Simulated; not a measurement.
# Surface bands of Si(111)-(1x1)-Br, top site, H below

Wanted: the surface levels of Si(111)-(1x1)-Br, top site, H below, and its levels against the vacuum.

Main program and level: unnamed code; plane-wave DFT, PBE, built-in PAW, in the first sound run; inputs show where later runs differ.

## Step 1: The starting structure

The cell holds 12 atoms: 1 H, 10 Si and 1 Br. Its edges and angles: a = 3.840 Å, b = 3.840 Å, c = 35.134 Å, α = 90.0°, β = 90.0°, γ = 120.0°. Vacuum lies along c.

## Step 2: Relaxing the slab

The structure is relaxed first, because levels and dipoles at a surface follow the positions of the outer atoms.

input.yaml

```yaml
crystal:
  lattice:
    - [3.83958982, 0.0, 0.0]
    - [-1.91979491, 3.32518233, 0.0]
    - [0.0, 0.0, 35.1338008372]
  atoms:
    - { symbol: H, position: [0.0, 0.0, 0.2561635743] }
    - { symbol: Si, position: [0.0, 0.0, 0.2988575033] }
    - { symbol: Si, position: [0.66666667, 0.33333333, 0.3211651664] }
    - { symbol: Si, position: [0.66666667, 0.33333333, 0.3880881555] }
    - { symbol: Si, position: [0.33333333, 0.66666667, 0.4103958185] }
    - { symbol: Si, position: [0.33333333, 0.66666667, 0.4773188076] }
    - { symbol: Si, position: [0.0, 0.0, 0.4996264707] }
    - { symbol: Si, position: [0.0, 0.0, 0.5665494598] }
    - { symbol: Si, position: [0.66666667, 0.33333333, 0.5888571228] }
    - { symbol: Si, position: [0.66666667, 0.33333333, 0.655780112] }
    - { symbol: Si, position: [0.33333333, 0.66666667, 0.678087775] }
    - { symbol: Br, position: [0.33333333, 0.66666667, 0.7438364257] }
kpoints:
  mp_grid: { grid: [12, 12, 1] }
hamiltonian:
  xc: pbe
scf:
  occupations: { method: fermi_dirac, width: 0.1 }
  convergence: { dr2_threshold: 1.0e-08 }
efield:
  axis: 3
  dipole_correction: true
  ramp_position: 0.97
  ramp_width: 0.06
relax:
  f_tol: 0.01
  max_steps: 60
  constraints: [{ sites: [1, 2, 3, 4] }]
output:
  write_potential: true
  write_density: true
  volumetric_format: npy
```

On the command line:

```sh
dft run input.yaml --threads 4 --pin off --max-ram 6144MiB --backend cpu --events-out ev --progress --plain --runs-dir out
```

Numbers of over 12 decimals in the logs are rounded to 6 here.

The log of the run:

```text
Engine: dft, x86_64-unknown-linux-gnu
Pseudopotentials: kind: paw
Pseudopotential: H, paw, valence charge 1, recommended cutoff 420 eV (normal), H.paw
Pseudopotential: Si, paw, valence charge 4, recommended cutoff 420 eV (normal), Si.paw
Pseudopotential: Br, paw, valence charge 7, recommended cutoff 420 eV (normal), Br.paw
Functional definition: PBE
  parameter kappa = 0.804
  parameter beta = 0.066725
  exchange = pbe_x(kappa = kappa, mu = beta*pi^2/3)
  correlation = pbe_c(beta = beta)
Crystal: 12 atoms, lattice volume = 448.565 Å³
Basis set: ecut = 420 eV, 8709 PW (Γ), exchange–correlation on 54×54×480 points (8 copies of the dense FFT grid, shifted against one another)
Bands: 36, of which v1, the nominal top of the filled ones, is band 24 counted from 1 (23 counted from 0)
Symmetry: 6 space group operations
Space group: P3m1 (ITA 156), of the structure as read, at distance tolerance 7.7e-5 Å
k-points: 19 of 144 (time reversal used)
Non-local potential: H, projectors of the file, l = 0: 2, l = 1: 1
Non-local potential: Si, projectors of the file, l = 0: 2, l = 1: 2, l = 2: 2
Non-local potential: Br, projectors of the file, l = 0: 2, l = 1: 2, l = 2: 2
PAW form: soft (Blöchl's): semilocal exchange-correlation on the pseudo side does not see the compensation charge
PAW one-centre angular grid: H, 110 points (default); XC on 64 Gauss nodes
PAW one-centre angular grid: Si, 110 points (default); XC on 64 Gauss nodes
PAW one-centre angular grid: Br, 110 points (default); XC on 64 Gauss nodes
Initial density: superposition of atomic densities (neutral atoms: chi_scale 0, normalization atom), corrected by the library's trained network
Initial wavefunctions: pseudopotential atomic-orbital guess
Functional: x = pbe(κ = 0.804, μ = 0.219515), c = pbe(β = 0.066725)
SCF iter   1: F=—  HF=-9157.877945 eV  |F-HF|=—  |Δ(HF+E_count)|=         —  Δρ=1.55e-3  dr2=1.07e-1  ethr=1.77e-3  p=-0.110 e·Å  D=-4.45e-2 V/Å  ΔV_dip=1.56 eV  dr2_dipole=8.72e-3  V_vac-E_F(+/−)=5.32/3.76 eV  ⟨swp⟩=10.9  Hψ=4654  notcnv=0
efield: sawtooth ramp at fractional position 0.9700 (set: `efield.ramp_position`, or a place that a band, a saddle search or an elastic batch's reference lends), width 0.0600; the density the first Hamiltonian is built on has a dipole p = -0.110 e·Å; the dipole correction subtracts the counter field D = -4.45e-2 V/Å, which shifts the + side's vacuum level by +1.56 eV against the − side's; the planar-averaged density in the ramp window peaks in size at 7.1e-6 e/Å³
preconditioner: auto → Resta (q_TF=auto, 1.880 Å⁻¹)  ε∞=3.2  [insulator: Δε(μ)=0.748 eV  Ē_g=8.251 eV  σ=0.100 eV  W_gap=0.95  n_scr=20 (ndim 8)  ℏωp=12.1 eV  f_vac=0.441  D(μ)=0.05/eV (n_scr^D=0)  ε∞_Penn≈3.2  vacuum switching on, ρ_ref=4.9e-3 e/Å³]
SCF iter   2: F=—  HF=-9157.868261 eV  |F-HF|=—  |Δ(HF+E_count)|=   9.68e-3  Δρ=8.21e-4  dr2=3.22e-2  ethr=2.23e-4  p=-0.072 e·Å  D=-2.91e-2 V/Å  ΔV_dip=1.02 eV  dr2_dipole=1.76e-3  V_vac-E_F(+/−)=5.41/4.38 eV  ⟨swp⟩=3.0  Hψ=1073  notcnv=0  defer=17
SCF iter   3: F=—  HF=-9157.865121 eV  |F-HF|=—  |Δ(HF+E_count)|=   3.14e-3  Δρ=3.78e-4  dr2=9.70e-4  ethr=6.70e-5  p=-0.081 e·Å  D=-3.27e-2 V/Å  ΔV_dip=1.15 eV  dr2_dipole=3.48e-4  V_vac-E_F(+/−)=5.34/4.19 eV  ⟨swp⟩=1.9  Hψ=895  notcnv=0  defer=17
SCF iter   4: F=—  HF=-9157.865407 eV  |F-HF|=—  |Δ(HF+E_count)|=   2.86e-4  Δρ=2.05e-4  dr2=6.67e-4  ethr=2.02e-6  p=-0.072 e·Å  D=-2.89e-2 V/Å  ΔV_dip=1.02 eV  dr2_dipole=1.58e-4  V_vac-E_F(+/−)=5.27/4.25 eV  ⟨swp⟩=2.1  Hψ=1102  notcnv=0  defer=17
SCF iter   5: F=—  HF=-9157.865522 eV  |F-HF|=—  |Δ(HF+E_count)|=   1.15e-4  Δρ=9.26e-5  dr2=1.88e-4  ethr=1.39e-6  p=-0.074 e·Å  D=-2.97e-2 V/Å  ΔV_dip=1.04 eV  dr2_dipole=1.13e-4  V_vac-E_F(+/−)=5.28/4.23 eV  ⟨swp⟩=1.8  Hψ=833  notcnv=0  defer=17
SCF iter   6: F=—  HF=-9157.865535 eV  |F-HF|=—  |Δ(HF+E_count)|=   1.35e-5  Δρ=3.57e-5  dr2=9.66e-6  ethr=3.93e-7  p=-0.071 e·Å  D=-2.85e-2 V/Å  ΔV_dip=1.00 eV  dr2_dipole=2.98e-8  V_vac-E_F(+/−)=5.25/4.25 eV  ⟨swp⟩=1.7  Hψ=869  notcnv=0  defer=16
SCF iter   7: F=—  HF=-9157.865604 eV  |F-HF|=—  |Δ(HF+E_count)|=   6.89e-5  Δρ=1.46e-5  dr2=1.85e-6  ethr=2.01e-8  p=-0.070 e·Å  D=-2.83e-2 V/Å  ΔV_dip=0.99 eV  dr2_dipole=8.08e-8  V_vac-E_F(+/−)=5.25/4.26 eV  ⟨swp⟩=2.2  Hψ=1146  notcnv=0  defer=17
SCF iter   8: F=—  HF=-9157.865605 eV  |F-HF|=—  |Δ(HF+E_count)|=   1.04e-6  Δρ=4.31e-6  dr2=3.05e-7  ethr=3.86e-9  p=-0.070 e·Å  D=-2.83e-2 V/Å  ΔV_dip=0.99 eV  dr2_dipole=5.04e-8  V_vac-E_F(+/−)=5.25/4.26 eV  ⟨swp⟩=2.2  Hψ=1008  notcnv=0  defer=17
SCF iter   9: F=—  HF=-9157.865605 eV  |F-HF|=—  |Δ(HF+E_count)|=   3.83e-8  Δρ=1.58e-6  dr2=2.02e-8  ethr=6.35e-10  p=-0.070 e·Å  D=-2.82e-2 V/Å  ΔV_dip=0.99 eV  dr2_dipole=2.96e-10  V_vac-E_F(+/−)=5.25/4.26 eV  ⟨swp⟩=2.3  Hψ=987  notcnv=0  defer=17
SCF iter  10: F=-9157.865605 eV  HF=-9157.865605 eV  |F-HF|=2.09e-10  |Δ(HF+E_count)|=   5.46e-9  Δρ=5.28e-7  dr2=2.89e-9  ethr=2.08e-11  p=-0.070 e·Å  D=-2.82e-2 V/Å  ΔV_dip=0.99 eV  dr2_dipole=5.54e-11  V_vac-E_F(+/−)=5.25/4.26 eV  ⟨swp⟩=9.6  Hψ=4461  notcnv=0
SCF 1 converged in 10 iterations: F = -9157.865605 eV  dr2 = 2.89e-9
  greatest PAW one-centre occupation: 0.919 electrons in one spin orbital (limit 2), on the Br atom at site 11 (counted from 0), in its partial waves of l = 0
relax step   1: F+E_penalty+E_count = -9157.86560547 eV  Δ(F+E_penalty+E_count) = +0.000e0 eV  max|allowed force component| = 8.515e-1 eV/Å  Δτ_max = 0.0000 Å  (10 SCF iters, accepted)
Initial density: handed on by an earlier stage of this run
Initial wavefunctions: those handed on with the density
iter 1 solved again at ethr=9.08e-5 eV; its pass at ethr=3.10e-3 eV (dr2=4.36e-2 eV) is discarded
SCF iter   1: F=—  HF=-9157.911155 eV  |F-HF|=—  |Δ(HF+E_count)|=         —  Δρ=2.79e-3  dr2=4.54e-2  ethr=9.08e-5  p=-0.070 e·Å  D=-2.82e-2 V/Å  ΔV_dip=0.99 eV  dr2_dipole=2.17e-3  V_vac-E_F(+/−)=5.22/4.23 eV  ⟨swp⟩=2.0  Hψ=2822  notcnv=0  defer=23
efield: sawtooth ramp at fractional position 0.9700 (set: `efield.ramp_position`, or a place that a band, a saddle search or an elastic batch's reference lends), width 0.0600; the density the first Hamiltonian is built on has a dipole p = -0.070 e·Å; the dipole correction subtracts the counter field D = -2.82e-2 V/Å, which shifts the + side's vacuum level by +0.99 eV against the − side's; the planar-averaged density in the ramp window peaks in size at 1.1e-6 e/Å³
[...]
SCF iter   6: F=—  HF=-9157.903174 eV  |F-HF|=—  |Δ(HF+E_count)|=   4.13e-5  Δρ=6.78e-6  dr2=2.67e-7  ethr=3.55e-9  p=-0.051 e·Å  D=-2.06e-2 V/Å  ΔV_dip=0.72 eV  dr2_dipole=3.22e-9  V_vac-E_F(+/−)=4.97/4.24 eV  ⟨swp⟩=2.6  Hψ=1068  notcnv=0  defer=21
SCF iter   7: F=—  HF=-9157.903174 eV  |F-HF|=—  |Δ(HF+E_count)|=   6.75e-8  Δρ=2.06e-6  dr2=8.49e-8  ethr=5.55e-10  p=-0.051 e·Å  D=-2.05e-2 V/Å  ΔV_dip=0.72 eV  dr2_dipole=1.00e-8  V_vac-E_F(+/−)=4.97/4.24 eV  ⟨swp⟩=2.0  Hψ=1020  notcnv=0  defer=21
SCF iter   8: F=-9157.903174 eV  HF=-9157.903174 eV  |F-HF|=1.07e-9  |Δ(HF+E_count)|=   3.83e-9  Δρ=7.38e-7  dr2=4.54e-9  ethr=2.08e-11  p=-0.051 e·Å  D=-2.06e-2 V/Å  ΔV_dip=0.72 eV  dr2_dipole=3.59e-12  V_vac-E_F(+/−)=4.97/4.24 eV  ⟨swp⟩=8.1  Hψ=4817  notcnv=0
SCF 3 converged in 8 iterations: F = -9157.903174 eV  dr2 = 4.54e-9
relax step   3: F+E_penalty+E_count = -9157.90317446 eV  Δ(F+E_penalty+E_count) = -1.060e-3 eV  max|allowed force component| = 1.740e-2 eV/Å  Δτ_max = 0.0160 Å  (8 SCF iters, accepted)
SCF iter   1: F=—  HF=-9157.903191 eV  |F-HF|=—  |Δ(HF+E_count)|=         —  Δρ=7.65e-5  dr2=2.77e-5  ethr=4.57e-7  p=-0.051 e·Å  D=-2.06e-2 V/Å  ΔV_dip=0.72 eV  dr2_dipole=9.82e-7  V_vac-E_F(+/−)=4.97/4.24 eV  ⟨swp⟩=2.4  Hψ=1443  notcnv=0  defer=21
efield: sawtooth ramp at fractional position 0.9700 (set: `efield.ramp_position`, or a place that a band, a saddle search or an elastic batch's reference lends), width 0.0600; the density the first Hamiltonian is built on has a dipole p = -0.051 e·Å; the dipole correction subtracts the counter field D = -2.06e-2 V/Å, which shifts the + side's vacuum level by +0.72 eV against the − side's; the planar-averaged density in the ramp window peaks in size at 1.1e-6 e/Å³
preconditioner: auto → Resta (q_TF=auto, 1.880 Å⁻¹)  ε∞=3.1  [insulator: Δε(μ)=0.795 eV  Ē_g=8.301 eV  σ=0.100 eV  W_gap=0.96  n_scr=20 (ndim 8)  ℏωp=12.1 eV  f_vac=0.440  D(μ)=0.04/eV (n_scr^D=0)  ε∞_Penn≈3.1  vacuum switching on, ρ_ref=5.0e-3 e/Å³]
SCF iter   2: F=—  HF=-9157.903157 eV  |F-HF|=—  |Δ(HF+E_count)|=   3.38e-5  Δρ=3.43e-5  dr2=9.16e-6  ethr=5.76e-8  p=-0.051 e·Å  D=-2.07e-2 V/Å  ΔV_dip=0.73 eV  dr2_dipole=2.06e-6  V_vac-E_F(+/−)=4.97/4.24 eV  ⟨swp⟩=2.3  Hψ=1142  notcnv=0  defer=21
SCF iter   3: F=—  HF=-9157.903198 eV  |F-HF|=—  |Δ(HF+E_count)|=   4.18e-5  Δρ=2.46e-5  dr2=6.09e-6  ethr=1.91e-8  p=-0.051 e·Å  D=-2.05e-2 V/Å  ΔV_dip=0.72 eV  dr2_dipole=2.06e-6  V_vac-E_F(+/−)=4.97/4.25 eV  ⟨swp⟩=1.8  Hψ=788  notcnv=0  defer=21
SCF iter   4: F=—  HF=-9157.903198 eV  |F-HF|=—  |Δ(HF+E_count)|=   5.38e-7  Δρ=4.27e-6  dr2=8.26e-7  ethr=1.27e-8  p=-0.051 e·Å  D=-2.06e-2 V/Å  ΔV_dip=0.72 eV  dr2_dipole=3.24e-7  V_vac-E_F(+/−)=4.97/4.24 eV  ⟨swp⟩=1.3  Hψ=723  notcnv=0  defer=21
SCF iter   5: F=—  HF=-9157.903198 eV  |F-HF|=—  |Δ(HF+E_count)|=   7.91e-8  Δρ=2.02e-6  dr2=2.28e-8  ethr=1.72e-9  p=-0.051 e·Å  D=-2.06e-2 V/Å  ΔV_dip=0.72 eV  dr2_dipole=6.95e-10  V_vac-E_F(+/−)=4.97/4.25 eV  ⟨swp⟩=1.3  Hψ=752  notcnv=0  defer=21
SCF iter   6: F=-9157.903198 eV  HF=-9157.903198 eV  |F-HF|=7.69e-10  |Δ(HF+E_count)|=   1.82e-9  Δρ=6.57e-7  dr2=3.24e-9  ethr=2.08e-11  p=-0.051 e·Å  D=-2.06e-2 V/Å  ΔV_dip=0.72 eV  dr2_dipole=2.24e-12  V_vac-E_F(+/−)=4.97/4.25 eV  ⟨swp⟩=9.2  Hψ=4435  notcnv=0
SCF 4 converged in 6 iterations: F = -9157.903198 eV  dr2 = 3.24e-9
relax step   4: F+E_penalty+E_count = -9157.90319788 eV  Δ(F+E_penalty+E_count) = -2.342e-5 eV  max|allowed force component| = 3.906e-4 eV/Å  Δτ_max = 0.0022 Å  (6 SCF iters, accepted)
NSCF: frozen V_eff on 19 k-points
the band table was solved once a step of the walk had ended and its energy, with any forces and stress, was formed, with the checks that follow a solve (3859 applications of the Hamiltonian). They found nothing against the state; the energy, forces and stress were not computed again (output.eigenvalues in the input reference)
WARN: The output density's exchange-correlation potential varies sharply where the density is thin. Do not read a vacuum level from v_tot or v_xc, or from such a field of the output density. On a cell that repeats whose density bears no net charge and no dipole along the vacuum's axis use v_es (v_loc + v_h of the components); under efield.dipole_correction with no amplitude use v_es + v_field, which holds any externa [...]
SCF converged after 6 iterations
Free energy (F): -9157.903198 eV
Harris-Foulkes:  -9157.903198 eV  (|F-HF|=7.69e-10)
Internal energy: -9157.900920 eV  (E = F + TS)
E sigma→0 (E₀):  -9157.902059 eV
Entropy (-TS):   -0.002277 eV (-0.190 meV/atom)
Fermi energy:    1.004192 eV
Dipole field:    D = -0.020552 V/Å  (p = -0.050948 e·Å, saw-weighted, corrected)
Work function:   Φ+ = 4.9680 eV   Φ− = 4.2460 eV
Levels:          The Fermi level and band energies are counted from a zero that moves with the ramp; work functions are not
--- Per-component energies (eV) ---
  E_band       = -220.467692
  E_kinetic    = 549.717030
  E_local      = -21714.251329  (includes V_loc(G=0)·N_el)
  E_nonlocal   = 331.458011
  E_hartree    = 10615.146599
  E_xc         = -824.327497
  E_vxc        = -581.164886  (∫ρ·V_xc dr)
  E_paw        = -7375.268371  (= ΣΔE_a)
  E_vpaw       = -37.271778  (= ΣTr[D̂ρ^β])
  E_aug_tail   = -0.001163  (compensation charges beyond the density's cutoff)
  E_efield     = 0.000524  (sawtooth field / dipole correction)
  E_vefield    = 0.753091  (∫n·V_field dr)
  E_ewald      = 9259.625277
  E_smearing   = -0.002277  (= −TS)
  E_closure    = 0.000000  (closes the sum)
  Σ components = -9157.903198   (vs F -9157.903198, Δ=0.00e0)
--- Forces (eV/Å), atoms counted from 1 ---
  atom   1  H     -0.00000000    -0.00000000    -0.00009274
  atom   2  Si     0.00000000     0.00000000     0.06907159
  atom   3  Si     0.00000000    -0.00000000    -0.18347056
  atom   4  Si     0.00000000     0.00000000    -0.02394513
  atom   5  Si     0.00000000    -0.00000000     0.13757808
  atom   6  Si    -0.00000000     0.00000000     0.00006644
  atom   7  Si     0.00000000    -0.00000000    -0.00000283
  atom   8  Si     0.00000000     0.00000000     0.00018053
  atom   9  Si     0.00000000    -0.00000000     0.00007148
  atom  10  Si     0.00000000     0.00000000     0.00039063
  atom  11  Si     0.00000000    -0.00000000    -0.00007282
  atom  12  Br     0.00000000     0.00000000     0.00017450
  max |Σ_I F_I| component: 5.08e-5 eV/Å
--- Band table (eV; the first three rows and the last of 19) ---
  k-point 0: bands = [... 20 lower, 0.4090, 0.4090, 0.6461, 0.6461, 2.2529, 2.3813, 2.6091, 2.9094, ... 8 higher]
  k-point 1: bands = [... 20 lower, -0.0422, 0.1627, 0.3021, 0.5518, 2.7049, 2.7965, 2.9649, 3.0503, ... 8 higher]
  k-point 2: bands = [... 20 lower, -0.3564, -0.2314, 0.0264, 0.3058, 2.4249, 2.6559, 2.8603, 3.1804, ... 8 higher]
  k-point 18: bands = [... 20 lower, -1.8328, -1.7678, -1.5238, -1.2289, 2.3701, 2.6167, 2.7361, 3.2940, ... 8 higher]
--- Relaxed structure (4 steps of the walk, 4 accepted, 0 SCFs on fresh bases) ---
  F+E_penalty+E_count = -9157.90319788 eV   max|allowed force component| = 3.906e-4 eV/Å
  atoms:
    - { symbol: H, position: [-1.8661264899133087e-19, 0, 0.256040] }
    - { symbol: Si, position: [0.0, 0.0, 0.2988575033] }
    - { symbol: Si, position: [0.666667, 0.333333, 0.3211651664] }
    - { symbol: Si, position: [0.666667, 0.333333, 0.3880881555] }
    - { symbol: Si, position: [0.333333, 0.666667, 0.4103958185] }
    - { symbol: Si, position: [0.333333, 0.666667, 0.477787] }
    - { symbol: Si, position: [1.4181551206997877e-18, 0, 0.500565] }
    - { symbol: Si, position: [2.065473923828994e-18, 0, 0.567916] }
    - { symbol: Si, position: [0.666667, 0.333333, 0.590713] }
    - { symbol: Si, position: [0.666667, 0.333333, 0.658154] }
    - { symbol: Si, position: [0.333333, 0.666667, 0.680393] }
    - { symbol: Br, position: [0.333333, 0.666667, 0.744188] }
```

Elapsed: 24 s, on 4 threads of Intel Xeon Platinum 8488C (Sapphire Rapids), shared host; peak memory 0.91 GiB; 91 s of CPU time.

Relaxation path:

```tsv
step	energy less that of the first step (eV)	largest force component (eV/Å)
1	0.0000	0.8515
2	-0.0365	0.1155
3	-0.0376	0.0174
4	-0.0376	0.0004
```

Forces are held to the 6 operations that the run works with; a distortion that breaks them can't arise in this run.

The atoms that moved most (Å):

```tsv
atom	dx	dy	dz	length
Si10	0.000	0.000	0.083	0.083
Si11	0.000	0.000	0.081	0.081
Si9	0.000	0.000	0.065	0.065
Si8	0.000	0.000	0.048	0.048
Si7	0.000	0.000	0.033	0.033
Si6	0.000	0.000	0.016	0.016
Br12	0.000	0.000	0.012	0.012
```

The relaxed structure:

```cif
data_structure
_symmetry_space_group_name_H-M 'P 1'
_symmetry_Int_Tables_number 1
_cell_length_a 3.8396
_cell_length_b 3.8396
_cell_length_c 35.1338
_cell_angle_alpha 90.000
_cell_angle_beta 90.000
_cell_angle_gamma 120.000
_cell_volume 448.57
loop_
_atom_site_label
_atom_site_type_symbol
_atom_site_fract_x
_atom_site_fract_y
_atom_site_fract_z
_atom_site_occupancy
H1 H 0.00000 0.00000 0.25604 1
Si2 Si 0.00000 0.00000 0.29886 1
Si3 Si 0.66667 0.33333 0.32117 1
Si4 Si 0.66667 0.33333 0.38809 1
Si5 Si 0.33333 0.66667 0.41040 1
Si6 Si 0.33333 0.66667 0.47779 1
Si7 Si 0.00000 0.00000 0.50056 1
Si8 Si 0.00000 0.00000 0.56792 1
Si9 Si 0.66667 0.33333 0.59071 1
Si10 Si 0.66667 0.33333 0.65815 1
Si11 Si 0.33333 0.66667 0.68039 1
Br12 Br 0.33333 0.66667 0.74419 1
```

This step gave:

- energy at zero smearing: -9157.9021 eV
- dipole along the normal: -0.05095 e·Å
- step between the vacuum levels: 0.7220 eV

The relaxation took 4 steps and lowered the energy by 0.038 eV; the largest force on the free atoms ends at 3.9e-4 eV/Å.

The gap is 0.80 eV.

[end of part 1 of 3]

[Logs are printed without paths, hosts, clocks, repeated set-up lines and the standing remarks that a program may print on its own settings, such as how far it seeks lower states.]

[Hosts, paths, dates, database ids (printed as entryN), source tags and the programs' standing remarks are cut or masked in the printed files.]

[Maps of the electrostatic potential energy from the program leave out the sawtooth potential of an applied field or a dipole correction, so their vacuum need not be flat; planar profiles and work functions include it.]
